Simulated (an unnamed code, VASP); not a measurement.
**Cross-check of CdTe between VASP and the unnamed code**

One calculation is typed for both programs; each brings its own data sets. How far apart do they land? The cell is taken from a series of runs on this material, whose earlier steps may have relaxed, scaled, displaced or heated it; both programs get it as it stands.

Method: plane waves, with VASP 6.6.1 beside it; HSE06, in the unnamed code.

**1. The structure**

The structure is tetragonal, space group I-4m2 (No. 119). Conventional cell: a = 4.635 Å, b = 4.635 Å, c = 6.397 Å, α = 90.00°, β = 90.00°, γ = 90.00°. Nearest to Te lie 4 Cd at 2.82 Å. Nearest to Cd lie 4 Te at 2.82 Å. Farther neighbours and most contacts between anions are not listed.

**2. VASP: single point, HSE06**

With cell and atoms fixed, the geometry can't cause a difference; cores, projectors, grids and the points listed under the comparison can.

Lines of VASP's logs that name or quote its potential files are left out.

The run reads the wave functions of an earlier VASP run, which isn't shown here.

INCAR

```
SYSTEM = CdTe
PREC = Accurate
ENCUT = 400
EDIFF = 1E-06
NELM = 100
ISMEAR = -1
SIGMA = 0.02
LREAL = .FALSE.
ALGO = Normal
LHFCALC = .TRUE.
AEXX = 0.25
GGA = PE
HFSCREEN = 0.208
LASPH = .TRUE.
NBANDS = 24
PRECFOCK = Fast
LORBIT = 11
LWAVE = .FALSE.
LCHARG = .FALSE.
KPAR = 4
NCORE = 2
ISIF = 2
```

POSCAR

```
CdTe
1.0
    4.6347789000      0.0000000000      0.0000000000
    0.0000000000      4.6347789000      0.0000000000
    0.0000000000      0.0000000000      6.3972085476
Te Cd
2 2
Direct
    0.5000000000      0.0000000000      0.7500000000
    0.0000000000      0.5000000000      0.2500000000
    0.0000000000      0.0000000000      0.0000000000
    0.5000000000      0.5000000000      0.5000000000
```

KPOINTS

```
Automatic mesh
0
Gamma
4 4 3
0 0 0
```

The projector-augmented-wave data sets are Te and Cd (PBE family, release 64).

Command:

```sh
> mpirun -np 8 vasp_std
```

Numbers of over 12 decimals in the logs are rounded to 6 here.

The log of the run:

```text
[banner, memory and clock lines left out]
running    8 mpi-ranks, on    1 nodes
 distrk:  each k-point on    2 cores,    4 groups
 distr:  one band on    2 cores,    1 groups

 POSCAR found type information on POSCAR TeCd
 POSCAR found :  2 types and       4 ions
 LDA part: xc-table for (Slater+PW92), standard interpolation
 found WAVECAR, reading the header
 POSCAR, INCAR and KPOINTS ok, starting setup
 FFT: planning ... GRIDC
 FFT: planning ... GRID_SOFT
 FFT: planning ... GRID
 reading WAVECAR
 the WAVECAR file was read successfully
 initial charge from wavefunction
 entering main loop
       N       E                     dE             d eps       ncg     rms          rms(c)
DAV:   1    -0.120131302659E+02   -0.12013E+02   -0.24007E+00   576   0.101E+01    0.132E+01
DAV:   2    -0.120288927115E+02   -0.15762E-01   -0.11653E-01   632   0.318E+00    0.869E+00
DAV:   3    -0.120271015915E+02    0.17911E-02   -0.88944E-03   760   0.883E-01    0.540E+00
DAV:   4    -0.120265458877E+02    0.55570E-03   -0.79920E-04   640   0.230E-01    0.324E+00
DAV:   5    -0.120263922992E+02    0.15359E-03   -0.18721E-04   608   0.852E-02    0.194E+00
DAV:   6    -0.120263581190E+02    0.34180E-04   -0.44708E-05   616   0.418E-02    0.117E+00
DAV:   7    -0.120263494706E+02    0.86484E-05   -0.65539E-06   648   0.192E-02    0.700E-01
DAV:   8    -0.120263477638E+02    0.17068E-05   -0.17439E-06   448   0.105E-02    0.417E-01
DAV:   9    -0.120263483632E+02   -0.59940E-06   -0.88779E-07   424   0.688E-03
   1 F= -.12026348E+02 E0= -.12026348E+02  d E =-.648753E-11
```

From OUTCAR (step 2):

```text
ion  position               nearest neighbor table
   1  0.500  0.000  0.750-   3 2.82   4 2.82   4 2.82   3 2.82
   2  0.000  0.500  0.250-   3 2.82   4 2.82   3 2.82   4 2.82
   3  0.000  0.000  0.000-   1 2.82   2 2.82   2 2.82   1 2.82
   4  0.500  0.500  0.500-   1 2.82   2 2.82   1 2.82   2 2.82

  LATTYP: Found a simple tetragonal cell.
 ALAT       =     4.6347789000
 C/A-ratio  =     1.3802618605

 Subroutine GETGRP returns: Found  8 space group operations
 (whereof  8 operations were pure point group operations)

The static configuration has the point symmetry D_2d.

 Found     12 irreducible k-points:

   k-points           NKPTS =     12   k-points in BZ     NKDIM =     48   number of bands    NBANDS=     24

   dimension x,y,z NGX =    30 NGY =   30 NGZ =   42
   dimension x,y,z NGXF=    60 NGYF=   60 NGZF=   84

   ENCUT  =  400.0 eV  29.40 Ry    5.42 a.u.   7.56  7.56 10.43*2*pi/ulx,y,z

   NELECT =      36.0000    total number of electrons

 k-points in reciprocal lattice and weights: Automatic mesh
   0.00000000  0.00000000  0.00000000       0.021
   0.25000000  0.00000000  0.00000000       0.083
   0.50000000  0.00000000  0.00000000       0.042
   0.25000000  0.25000000  0.00000000       0.083
   0.50000000  0.25000000  0.00000000       0.083
   0.50000000  0.50000000  0.00000000       0.021
   0.00000000  0.00000000  0.33333333       0.042
   0.25000000  0.00000000  0.33333333       0.167
   0.50000000  0.00000000  0.33333333       0.083
   0.25000000  0.25000000  0.33333333       0.167
   0.50000000  0.25000000  0.33333333       0.167
   0.50000000  0.50000000  0.33333333       0.042

  exchange ACFDT corr.  =         0.00000000  see jH, gK, PRB 81, 115126

 average (electrostatic) potential at core
       1 -87.5672       2 -87.5672       3 -32.7142       4 -32.7142

 E-fermi :   2.2495

 k-point     1 :       0.0000    0.0000    0.0000
  band No.  band energies     occupation
    ...
     14      -0.2875      2.00000
     15      -0.2875      2.00000
     16       1.7265      2.00000
     17       1.7265      2.00000
     18       1.8129      2.00000
     19       3.2716      0.00000
     20       4.9872      0.00000
     21       5.0974      0.00000
     22       7.2317      0.00000
     23       7.2317      0.00000
    ...

 k-point     2 :       0.2500    0.0000    0.0000
  band No.  band energies     occupation
    ...
     14      -0.9386      2.00000
     15      -0.3225      2.00000
     16       0.0518      2.00000
     17       1.0073      2.00000
     18       1.5133      2.00000
     19       4.8153      0.00000
     20       5.3284      0.00000
     21       7.0330      0.00000
     22       7.1164      0.00000
     23       7.5776      0.00000
    ...

 k-point     3 :       0.5000    0.0000    0.0000
  band No.  band energies     occupation
    ...
     14      -2.1256      2.00000
     15      -0.4353      2.00000
     16      -0.4353      2.00000
     17       0.8402      2.00000
     18       0.8402      2.00000
     19       5.6986      0.00000
     20       5.6986      0.00000
     21       7.8293      0.00000
     22       7.8293      0.00000
     23       8.2977      0.00000
    ...

  Total        0.6952359      0.6952359      0.8792502      0.0000000      0.0000000      0.0000000
  in kB        8.1057685      8.1057685     10.2511958      0.0000000      0.0000000      0.0000000
  external PRESSURE =       8.8209109 kB  Pullay stress =       0.0000000 kB

  energy-cutoff  :      400.00
  volume of cell :      137.42
      direct lattice vectors                 reciprocal lattice vectors
     4.634778900  0.000000000  0.000000000     0.215760023  0.000000000  0.000000000
     0.000000000  4.634778900  0.000000000     0.000000000  0.215760023  0.000000000
     0.000000000  0.000000000  6.397208548     0.000000000  0.000000000  0.156318180

 POSITION                                       TOTAL-FORCE (eV/Angst)
 -----------------------------------------------------------------------------------
      2.31739      0.00000      4.79791         0.000000      0.000000     -0.000000
      0.00000      2.31739      1.59930        -0.000000     -0.000000     -0.000000
      0.00000      0.00000      0.00000         0.000000     -0.000000      0.000000
      2.31739      2.31739      3.19860         0.000000     -0.000000      0.000000
 -----------------------------------------------------------------------------------
    total drift:                               -0.000000      0.000007      0.000001

  FREE ENERGIE OF THE ION-ELECTRON SYSTEM (eV)
  ---------------------------------------------------
  free  energy   TOTEN  =       -12.0263483632 eV

  energy  without entropy=      -12.0263483632  energy(sigma->0) =      -12.02634836

 total charge
# of ion       s       p       d       tot
------------------------------------------
    1        1.308   2.228   0.019   3.555
    2        1.308   2.228   0.019   3.555
    3        0.439   0.308   9.571  10.318
    4        0.439   0.308   9.571  10.318
--------------------------------------------------
tot          3.494   5.071  19.181  27.746

[... 3 further parts left out ...]
```

The run ends at a pressure of 0.88 GPa.

**3. The unnamed code: single point, HSE06**

The unnamed code runs on its PAW soft_1 files.

The same cell, functional, mesh and smearing now go to the unnamed code.

input.yaml

```yaml
crystal:
  lattice:
    - [4.6347789, 0.0, 0.0]
    - [0.0, 4.6347789, 0.0]
    - [0.0, 0.0, 6.3972085476]
  atoms:
    - { symbol: Te, position: [0.5, 0.0, 0.75] }
    - { symbol: Te, position: [1.0, 0.5, 0.25] }
    - { symbol: Cd, position: [0.0, 0.0, 0.0] }
    - { symbol: Cd, position: [0.5, 0.5, 0.5] }
kpoints:
  mp_grid: { grid: [4, 4, 3] }
scf:
  occupations: { method: fermi_dirac, width: 0.02 }
hamiltonian:
  xc: hse06
  pseudopotentials: { kind: paw, paw: { folder: soft_1 } }
basis:
  ecutwfc: 600
output:
  forces: true
  stress: true
```

Command:

```sh
> dft run input.yaml --threads 4 --pin off --max-ram 18432MiB --backend cpu --events-out ev --progress --plain --runs-dir out
```

The log of the run:

```text
Warning: output.stress: scf.convergence.dr2_threshold = 1e-7 eV (the SCF's general default) is looser than the 4e-10 eV advised for a printed stress (1e-10 eV for each atom of the cell: 4). What an SCF threshold leaves in a stress goes as its square root, and in the free energy as the threshold itself, and one threshold admits the most on a small cell: [figures from the program's tests cut] Set scf.convergence.dr2_threshold to 4e-10 eV or tighter. The threshold is an SCF's pass mark: one that does not reach it within its budget of iterations ends unconverged, or closes short of it on a stop that the run arms, and scf.convergence.dr2_threshold's page says what that costs each kind of run
Warning: output.stress: scf.exx.energy_threshold = 1e-6 eV is looser than the 4e-8 eV advised for a stress under a hybrid functional (1e-8 eV for each atom of the cell: 4). Every SCF of the exchange loop can meet its threshold on dr2 while the loop round them stops early: no threshold on dr2 bounds what that leaves in the stress. Set scf.exx.energy_threshold to 4e-8 eV or tighter. The threshold is the loop's pass mark: a loop that does not reach it within its budget of cycles ends unconverged, and scf.exx.energy_threshold's page has the law
Engine: dft, aarch64-unknown-linux-gnu
Pseudopotentials: kind: paw
Pseudopotential: Te, paw, valence charge 16, recommended cutoff 420 eV (normal), soft_1/Te.paw
Pseudopotential: Cd, paw, valence charge 20, recommended cutoff 420 eV (normal), soft_1/Cd.paw
Functional definition: HSE06
  parameter a = 0.25
  parameter omega = 0.11/bohr
  exchange = pbe_x - a*pbe_x_sr(omega) + a*exact_x_sr(omega)
  correlation = pbe_c
Crystal: 4 atoms, lattice volume = 137.420 Å³
Basis set: ecut = 600 eV, 4605 PW (Γ), exchange–correlation on 80×80×108 points (8 copies of the dense FFT grid, shifted against one another)
Bands: 44, of which v1, the nominal top of the filled ones, is band 36 counted from 1 (35 counted from 0)
Symmetry: 16 space group operations
Space group: I-4m2 (ITA 119), of the structure as read, at distance tolerance 5.2e-5 Å
k-points: 12 of 48 (time reversal used)
Non-local potential: Te, projectors of the file, l = 0: 2, l = 1: 2, l = 2: 2, l = 3: 1
Non-local potential: Cd, projectors of the file, l = 0: 3, l = 1: 2, l = 2: 2, l = 3: 1
PAW form: soft (Blöchl's): semilocal exchange-correlation on the pseudo side does not see the compensation charge
PAW frozen core: Te, regenerated for the run's functional, and the local potential with it (the file was generated under x = pbe(κ = 0.804, μ = 0.219515), c = pbe(β = 0.066725))
PAW frozen core: Cd, regenerated for the run's functional, and the local potential with it (the file was generated under x = pbe(κ = 0.804, μ = 0.219515), c = pbe(β = 0.066725))
PAW one-centre angular grid: Te, 590 points (default); XC on 64 Gauss nodes
PAW one-centre angular grid: Cd, 590 points (default); XC on 64 Gauss nodes
Initial density: superposition of atomic densities (chi_scale 0.1, normalization cell, long waves kept (reshape's long-wave potential 0.00 eV rms))
Initial wavefunctions: pseudopotential atomic-orbital guess
Functional: x = pbe(κ = 0.804, μ = 0.219515), c = pbe(β = 0.066725), warm-up for x = pbe(κ = 0.804, μ = 0.219515) + 0.25 (exact − pbe) at short range (hse, ω = 0.207870 Å⁻¹), c = pbe(β = 0.066725); HSE06 as pw.x's `hse` composes it (authors' and Libxc's form: `xc: wpbeh`)
iter 1 solved again at ethr=5.85e-4 eV; its pass at ethr=1.00e-1 eV (dr2=4.21e-1 eV) is discarded
SCF iter   1: F=—  HF=-30470.967961 eV  |F-HF|=—  |Δ(HF+E_count)|=         —  Δρ=2.09e-2  dr2=4.14e-1  ethr=5.85e-4  ⟨swp⟩=6.2  Hψ=3086  notcnv=0  reapply=1
preconditioner: auto → none  [insulator: Δε(μ)=0.594 eV  Ē_g=11.532 eV  σ=0.020 eV  W_gap=1.00  n_scr=36 (ndim 8)  ℏωp=19.0 eV  f_vac=0.159  D(μ)=0.00/eV (n_scr^D=0)]
SCF iter   2: F=—  HF=-30470.918669 eV  |F-HF|=—  |Δ(HF+E_count)|=   4.93e-2  Δρ=8.87e-3  dr2=8.80e-2  ethr=5.75e-4  ⟨swp⟩=3.2  Hψ=1347  notcnv=0
SCF iter   3: F=—  HF=-30470.925100 eV  |F-HF|=—  |Δ(HF+E_count)|=   6.43e-3  Δρ=4.19e-3  dr2=1.51e-2  ethr=1.22e-4  ⟨swp⟩=3.2  Hψ=1330  notcnv=0  defer=1
iter 4 solved again at ethr=2.82e-7 eV; its pass at ethr=2.09e-5 eV (dr2=2.03e-4 eV) is discarded
SCF iter   4: F=—  HF=-30470.926977 eV  |F-HF|=—  |Δ(HF+E_count)|=   1.88e-3  Δρ=5.97e-4  dr2=2.05e-4  ethr=2.82e-7  ⟨swp⟩=4.1  Hψ=2548  notcnv=0  defer=1
SCF iter   5: F=-30470.927092 eV  HF=-30470.927095 eV  |F-HF|=2.35e-6  |Δ(HF+E_count)|=   1.18e-4  Δρ=1.47e-4  dr2=1.95e-5  ethr=2.82e-7  ⟨swp⟩=3.4  Hψ=1162  notcnv=0  defer=2
SCF 1 stopped early in 5 iterations: F = -30470.927092 eV  dr2 = 1.95e-5
  greatest PAW one-centre occupation: 1.000 electrons in one spin orbital (limit 2), on the Cd atom at site 3 (counted from 0), in its partial waves of l = 0
Initial density: handed on by an earlier stage of this run
Initial wavefunctions: those handed on with the density
Functional: x = pbe(κ = 0.804, μ = 0.219515) + 0.25 (exact − pbe) at short range (hse, ω = 0.207870 Å⁻¹), c = pbe(β = 0.066725); HSE06 as pw.x's `hse` composes it (authors' and Libxc's form: `xc: wpbeh`)
Exchange kernel: α = 0.2500, screened, ω = 0.2079 Å⁻¹, Wigner–Seitz truncation, v(0) = 1043.7999 eV·Å³, q-mesh 4×4×3, nearest image of the exchange supercell L = 18.54 Å, pair-density grid 24×24×36, without the augmentation charges, whose exchange is taken in its separable form by FFT convolution over the k-point mesh (sized by the pseudopotential files, 40×40×54 at the most), smooth part of the exact exchange by density-matrix convolution
Frozen-core exchange: fock
SCF iter   1: F=—  HF=-30487.569253 eV  |F-HF|=—  |Δ(HF+E_count)|=         —  Δρ=6.05e-3  dr2=3.66e-2  ethr=2.71e-7  ⟨swp⟩=8.6  Hψ=2652  notcnv=0
preconditioner: auto → none  [insulator: Δε(μ)=1.479 eV  Ē_g=13.184 eV  σ=0.020 eV  W_gap=1.00  n_scr=36 (ndim 8)  ℏωp=19.0 eV  f_vac=0.190  D(μ)=0.00/eV (n_scr^D=0)]
SCF iter   2: F=—  HF=-30487.559516 eV  |F-HF|=—  |Δ(HF+E_count)|=   9.74e-3  Δρ=1.62e-3  dr2=3.21e-3  ethr=2.71e-7  ⟨swp⟩=4.4  Hψ=1858  notcnv=0
SCF iter   3: F=—  HF=-30487.575355 eV  |F-HF|=—  |Δ(HF+E_count)|=   1.58e-2  Δρ=1.21e-3  dr2=1.31e-3  ethr=2.71e-7  ⟨swp⟩=4.2  Hψ=1803  notcnv=0
SCF iter   4: F=—  HF=-30487.575104 eV  |F-HF|=—  |Δ(HF+E_count)|=   2.50e-4  Δρ=1.92e-4  dr2=6.68e-5  ethr=2.71e-7  ⟨swp⟩=4.0  Hψ=1324  notcnv=0
SCF iter   5: F=—  HF=-30487.575394 eV  |F-HF|=—  |Δ(HF+E_count)|=   2.90e-4  Δρ=1.11e-4  dr2=1.79e-5  ethr=3.85e-8  ⟨swp⟩=4.2  Hψ=1438  notcnv=0
SCF iter   6: F=-30487.575389 eV  HF=-30487.575389 eV  |F-HF|=1.87e-8  |Δ(HF+E_count)|=   4.95e-6  Δρ=1.70e-5  dr2=1.99e-6  ethr=2.23e-8  ⟨swp⟩=3.0  Hψ=1177  notcnv=0
SCF 2 stopped early in 6 iterations: F = -30487.575389 eV  dr2 = 1.99e-6
  greatest PAW one-centre occupation: 1.002 electrons in one spin orbital (limit 2), on the Cd atom at site 3 (counted from 0), in its partial waves of l = 0
hybrid outer 1: dexx = +1.815e-2 eV, tail = 8.20e-5 eV
Exchange kernel: α = 0.2500, screened, ω = 0.2079 Å⁻¹, Wigner–Seitz truncation, v(0) = 1043.7999 eV·Å³, q-mesh 4×4×3, nearest image of the exchange supercell L = 18.54 Å, pair-density grid 24×24×36, without the augmentation charges, whose exchange is taken in its separable form by FFT convolution over the k-point mesh (sized by the pseudopotential files, 40×40×54 at the most), smooth part of the exact exchange by density-matrix convolution
Frozen-core exchange: fock
SCF iter   1: F=—  HF=-30487.575349 eV  |F-HF|=—  |Δ(HF+E_count)|=         —  Δρ=3.87e-5  dr2=7.35e-7  ethr=5.69e-7  ⟨swp⟩=5.0  Hψ=1291  notcnv=0
preconditioner: auto → none  [insulator: Δε(μ)=1.544 eV  Ē_g=13.126 eV  σ=0.020 eV  W_gap=1.00  n_scr=36 (ndim 8)  ℏωp=19.0 eV  f_vac=0.193  D(μ)=0.00/eV (n_scr^D=0)]
SCF iter   2: F=—  HF=-30487.575349 eV  |F-HF|=—  |Δ(HF+E_count)|=   2.60e-7  Δρ=1.70e-5  dr2=3.07e-7  ethr=9.30e-10  ⟨swp⟩=4.0  Hψ=1574  notcnv=0
SCF iter   3: F=—  HF=-30487.575349 eV  |F-HF|=—  |Δ(HF+E_count)|=   1.68e-8  Δρ=4.20e-6  dr2=7.95e-8  ethr=3.35e-10  ⟨swp⟩=3.3  Hψ=1190  notcnv=0
SCF iter   4: F=-30487.575350 eV  HF=-30487.575350 eV  |F-HF|=4.93e-9  |Δ(HF+E_count)|=   4.28e-7  Δρ=2.45e-6  dr2=5.92e-9  ethr=2.79e-11  ⟨swp⟩=4.5  Hψ=1739  notcnv=0  defer=8
SCF 3 converged in 4 iterations: F = -30487.575350 eV  dr2 = 5.92e-9
  Residual-converged pass: ⟨swp⟩=2.4  Hψ=947  notcnv=0  max |occ|·‖R‖ = 2.4e-6 eV (tolerance 2.4e-6 eV)  dr2=5.93e-9  dr2_onsite=3.39e-9  max |Δocc| = 1.1e-26
hybrid outer 2: dexx = +7.239e-7 eV, tail = 5.49e-8 eV, Δε = 3.26e-3 eV (about 1.15e-4 eV left of the loop's levels)
hybrid SCF converged: 2 outer / 10 inner (+5 warm-up), last move |dexx| = 7.24e-7 eV, tail = 5.49e-8 eV
Stability not checked: this state was not tested for a lower state beside it, because the functional holds exact exchange (a hybrid, or Hartree-Fock), whose exchange loop this test does not read (fock_operator; see scf.lower_state_search)
Free energy (F): -30487.575350 eV
Frozen-core exchange: fock
Harris-Foulkes:  -30487.575350 eV  (|F-HF|=4.93e-9)
Internal energy: -30487.575350 eV  (E = F + TS)
E sigma→0 (E₀):  -30487.575350 eV
Fermi energy:    7.664272 eV
--- Per-component energies (eV) ---
  E_band       = -1767.606447
  E_kinetic    = 1227.275555
  E_local      = -11662.296750  (includes V_loc(G=0)·N_el)
  E_nonlocal   = 368.823675
  E_hartree    = 5500.237253
  E_xc         = -446.784602
  E_vxc        = -474.080088  (∫ρ·V_xc dr)
  E_exx        = -267.030255  (= α·E_x^exact, valence–valence)
  E_paw        = -17407.598367  (= ΣΔE_a)
  E_vpaw       = -1693.743952  (= ΣTr[D̂ρ^β])
  E_aug_tail   = -0.000118  (compensation charges beyond the density's cutoff)
  E_ewald      = -7798.636320
  E_core_change = -1.565419  (= ΣΔE_core)
  E_smearing   = -0.000000  (= −TS)
  E_closure    = -0.000001  (closes the sum)
  Σ components = -30487.575350   (vs F -30487.575350, Δ=0.00e0)
--- Forces (eV/Å), atoms counted from 1 ---
  atom   1  Te     0.00000000     0.00000000     0.00000000
  atom   2  Te     0.00000000     0.00000000     0.00000000
  atom   3  Cd    -0.00000000     0.00000000     0.00000000
  atom   4  Cd    -0.00000000     0.00000000     0.00000000
  max |Σ_I F_I| component: 4.16e-17 eV/Å
--- Stress (GPa, compression-positive) ---
        1.160375       0.000000      -0.000000
        0.000000       1.160375      -0.000000
       -0.000000       0.000000       1.378070
  P = ⅓ Tr σ = 1.2329 GPa (12.329 kbar)
--- Band table (eV; the first three rows and the last of 12) ---
  k-point 0: bands = [... 32 lower, 4.7930, 6.8054, 6.8054, 6.8919, 8.4361, 10.0774]
  k-point 1: bands = [... 32 lower, 5.1942, 5.1942, 6.1636, 6.1636, 10.1462, 10.2308]
  k-point 2: bands = [... 32 lower, 4.7735, 5.1322, 6.0866, 6.5924, 9.9447, 10.4113]
  k-point 11: bands = [... 32 lower, 4.5217, 4.5217, 4.6156, 4.6156, 11.4418, 11.4418]
  guard bands above this table: 6 of the run's 44 bands. The solve was not asked for them (output.publish_guard_bands: true or output.eigenvalues: true publishes all)
```

Together with a second run for the bands (not shown), it took 13 min on 4 threads of Arm Neoverse V2, shared host.

The run ends at a pressure of 1.23 GPa.

**4. Differences**

Known differences besides the potentials themselves: exact exchange at q = 0 is treated differently, which shows on coarse meshes; VASP keeps PBE cores, the unnamed code makes them for the functional; the data sets hold 72 valence electrons in the unnamed code (on its PAW soft_1 files) and 36 in VASP; the cutoff is 600 eV in the unnamed code and 400 eV in VASP; VASP takes a coarser grid for exact exchange (PRECFOCK = Fast). Total energies have different zeros and are not compared.

Both answers:

| quantity | unnamed code | VASP | difference |
| --- | --- | --- | --- |
| pressure (GPa) | 1.23 | 0.88 | +0.35 |
| gap on the k mesh (eV) | 1.544 | 1.459 | +0.085 |

A gap on the mesh is an upper bound, since the band edges may lie between its points.

**5. Summary of results**

```
difference in gap on the k mesh (single point, HSE06) : 0.085 eV
```

**Reading.** The difference in gap on the k mesh is 0.085 eV (single point, HSE06), beyond the 0.08 eV picked in this series as the mark of a large difference. The data sets hold unlike numbers of valence electrons (72 in the unnamed code and 36 in VASP), so part of the differences may come from the potentials. What causes the difference of the single point, HSE06 pair stays open here. How closely two codes agree says nothing of how well the functional describes the real material.

[Lines on the potential files, build, host, timing and source positions are cut from VASP's logs without a mark.]

[Logs are printed without paths, hosts, clocks, repeated set-up lines and the standing remarks that a program may print on its own settings, such as how far it seeks lower states.]

[Hosts, paths, dates, database ids (printed as entryN), source tags and the programs' standing remarks are cut or masked in the printed files.]

[VASP runs that did not converge can be left out without a line of their own.]
